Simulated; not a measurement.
# Polymorphs of AlH₇

Level of theory: DFT PBE, scalar-relativistic, plane waves, PAW. All cells share a 420 eV cutoff and Γ-centred k meshes spaced at most about 0.3 Å⁻¹ (2π included). No spin polarisation.

Formation energies are uncorrected and refer to the elements' standard structures at the same level (H₂ as a molecule).

Temperature and zero-point effects are left out. Only the structures computed here compete, so a lower one can exist. No dispersion correction is applied, so the spacing and binding between layers, chains or molecules are poorly described (P1 at 16.4 Å³/atom, P1 at 14.2 Å³/atom, P4mm, Amm2, P6_3/mcm and others), and this can change margins and order among such cells. Kohn–Sham gaps at this level usually fall short of measured ones. With hydrogen, zero-point motion can shift formation energies by some tens of meV/atom.

Invented guesses were relaxed alike, and ends that match in structure were merged. ΔE counts from the first row. Coordination counts H atoms around Al (those within 1.25 times the shortest such distance or 1.15 times the sum of covalent radii, 1.27 where that leaves under three; a plus sign parts nearer from farther groups). The ends were matched against large subsets of the Crystallography Open Database and the Materials Project, so a missing match doesn't prove that a structure is unreported.

```csv
#,reached from,type and space group,atoms,Å³/atom,coordination,ΔE (meV/atom),gap on mesh (eV),in databases
1,"a relaxed cell, shaken at random and relaxed again",P1 (No. 1),16,16.4,Al 6,0,2.57,no match
2,"a relaxed cell, shaken at random and relaxed again",P1 (No. 1),8,14.2,Al 1+4,18,3.17,no match
3,random cell,P4mm (No. 99),8,12.1,Al 1+4,23,1.54,no match
4,random cell,Amm2 (No. 38),8,14.5,Al 1+4,24,3.14,no match
5,a cell proposed by chemical analogy,P6_3/mcm (No. 193),16,14.4,Al 6,25,2.29,no match
6,a cell proposed by chemical analogy,P-62m (No. 189),8,19.5,Al 3,96,4.06,no match
```

The lowest: Space group P1 (No. 1), triclinic, a = 4.684 Å, b = 7.999 Å, c = 8.076 Å, α = 61.1°, β = 84.2°, γ = 83.3°. Around Al on its first site lie 6 H at 1.76–1.77 Å; around Al on its second site lie 6 H at 1.76–1.77 Å; H on its first site has 1 H at 0.75 Å; H on its second site has 1 H at 0.75 Å; H on its third site has 1 H at 0.75 Å; 11 more sites not described. Its energy over the elements is +0.074 eV/atom. It can't be a ground state, since the elements alone are lower. An observed structure of this formula, if there is one, may be missing.

```cif
data_structure
_symmetry_space_group_name_H-M 'P 1'
_symmetry_Int_Tables_number 1
_cell_length_a 4.6844
_cell_length_b 7.9993
_cell_length_c 8.0757
_cell_angle_alpha 61.082
_cell_angle_beta 84.158
_cell_angle_gamma 83.348
_cell_volume 262.73
loop_
_atom_site_label
_atom_site_type_symbol
_atom_site_fract_x
_atom_site_fract_y
_atom_site_fract_z
_atom_site_occupancy
Al1 Al 0.96088 0.93201 0.03356 1
Al2 Al 0.46099 0.93187 0.03322 1
H1 H 0.56561 0.63842 0.64583 1
H2 H 0.48643 0.54959 0.70229 1
H3 H 0.02706 0.92534 0.55508 1
H4 H 0.92148 0.98451 0.48024 1
H5 H 0.05205 0.32691 0.53366 1
H6 H 0.13168 0.41581 0.47864 1
H7 H 0.62123 0.38458 0.13846 1
H8 H 0.50686 0.31924 0.19907 1
H9 H 0.23861 0.93935 0.86564 1
H10 H 0.17731 0.09199 0.04546 1
H11 H 0.70505 0.09946 0.87790 1
H12 H 0.21687 0.76465 0.18887 1
H13 H 0.68290 0.92411 0.20125 1
H14 H 0.74496 0.77216 0.02084 1
```

The second: Space group P1 (No. 1), triclinic, a = 2.600 Å, b = 6.898 Å, c = 7.137 Å, α = 117.2°, β = 91.6°, γ = 92.1°. Al has 1 H at 1.58 Å and 4 H at 1.78 Å; H on its first site is surrounded by 1 H at 0.75 Å; H on its second site has 1 H at 0.75 Å; H on its third site is surrounded by 1 H at 0.75 Å; 4 more sites not described. Counting H atoms around Al, the first has Al 6 and the second has Al 1+4. The first and the second both hold H–H pairs as short as in free H₂ molecules. Cells relaxed within their symmetry can be saddle points.

```cif
data_structure
_symmetry_space_group_name_H-M 'P1'
_symmetry_Int_Tables_number 1
_cell_length_a 2.5999
_cell_length_b 6.8978
_cell_length_c 7.1367
_cell_angle_alpha 117.215
_cell_angle_beta 91.649
_cell_angle_gamma 92.093
_cell_volume 113.59
loop_
_atom_site_label
_atom_site_type_symbol
_atom_site_symmetry_multiplicity
_atom_site_Wyckoff_symbol
_atom_site_fract_x
_atom_site_fract_y
_atom_site_fract_z
_atom_site_occupancy
Al1 Al 1 a 0.43169 0.55298 0.54811 1
H1 H 1 a 0.51791 0.17505 0.92615 1
H2 H 1 a 0.62749 0.80124 0.12702 1
H3 H 1 a 0.50531 0.90895 0.16771 1
H4 H 1 a 0.63965 0.13986 0.82235 1
H5 H 1 a 0.93985 0.51325 0.69767 1
H6 H 1 a 0.94490 0.71228 0.51693 1
H7 H 1 a 0.39320 0.33473 0.33242 1
```

Some types were kept out of the candidates beforehand, so the set may lack a known form.
